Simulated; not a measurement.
The calculation used DFT PBE, scalar-relativistic, plane waves, PAW. All cells share a 420 eV cutoff and Γ-centred k meshes spaced at most about 0.3 Å⁻¹ (about 0.25 or finer for metals, 2π included). No spin polarisation.

Each guess is relaxed in cell and atoms at zero pressure, on a coarse mesh first where it starts far from rest and then on a converged one. The steps can't lower the symmetry of the start, but it can rise. Energies are static (0 K, no zero-point motion).

Two unrelaxed guesses for Zn3BiO:

A.

```cif
data_structure
_symmetry_space_group_name_H-M 'Pm-3m'
_symmetry_Int_Tables_number 221
_cell_length_a 4.4036
_cell_length_b 4.4036
_cell_length_c 4.4036
_cell_angle_alpha 90.000
_cell_angle_beta 90.000
_cell_angle_gamma 90.000
_cell_volume 85.39
loop_
_atom_site_label
_atom_site_type_symbol
_atom_site_symmetry_multiplicity
_atom_site_Wyckoff_symbol
_atom_site_fract_x
_atom_site_fract_y
_atom_site_fract_z
_atom_site_occupancy
Zn1 Zn 3 c 0.00000 0.50000 0.50000 1
Bi1 Bi 1 b 0.50000 0.50000 0.50000 1
O1 O 1 a 0.00000 0.00000 0.00000 1
```

B.

```cif
data_structure
_symmetry_space_group_name_H-M 'Pm-3m'
_symmetry_Int_Tables_number 221
_cell_length_a 4.2845
_cell_length_b 4.2845
_cell_length_c 4.2845
_cell_angle_alpha 90.000
_cell_angle_beta 90.000
_cell_angle_gamma 90.000
_cell_volume 78.65
loop_
_atom_site_label
_atom_site_type_symbol
_atom_site_symmetry_multiplicity
_atom_site_Wyckoff_symbol
_atom_site_fract_x
_atom_site_fract_y
_atom_site_fract_z
_atom_site_occupancy
Zn1 Zn 3 c 0.00000 0.50000 0.50000 1
Bi1 Bi 1 a 0.00000 0.00000 0.00000 1
O1 O 1 b 0.50000 0.50000 0.50000 1
```

**Question.** Do they relax into the same structure? If not, which is lower?

**Answer.** No. B ends lower, by 1.02 eV/atom. A: Pm-3m at 17.1 Å³/atom → Pm-3m (antiperovskite type) at 31.4 Å³/atom; B: Pm-3m at 15.7 Å³/atom → Pm-3m (antiperovskite type) at 17.3 Å³/atom. Counting Bi or Zn atoms around O (for each partner element, those within 1.25 times its shortest distance or 1.15 times the sum of covalent radii, where it is the nearest in units of that sum or under 1.3; the shortest distance is added where it exceeds 1.18 times the sum of covalent radii), the end of A has O 12 from 3.8 Å and the end of B has O 6. End of A. Conventional cell: a = 5.392 Å. Zn is surrounded by 2 Bi at 2.70 Å, 4 O at 3.81 Å and 8 Zn at 3.81 Å; Bi is surrounded by 6 Zn at 2.70 Å; O is surrounded by 12 Zn at 3.81 Å (long against covalent radii, as for large ions). End of B. Conventional cell: a = 4.424 Å. Zn has 2 O at 2.21 Å, 4 Bi at 3.13 Å and 8 Zn at 3.13 Å; around Bi lie 12 Zn at 3.13 Å; O has 6 Zn at 2.21 Å.

Ends held by symmetry can be saddle points. These runs have no spin–orbit coupling, which can matter for Bi. O stands nearly free of neighbours here, and without spin polarisation the energy of such atoms comes out too high.
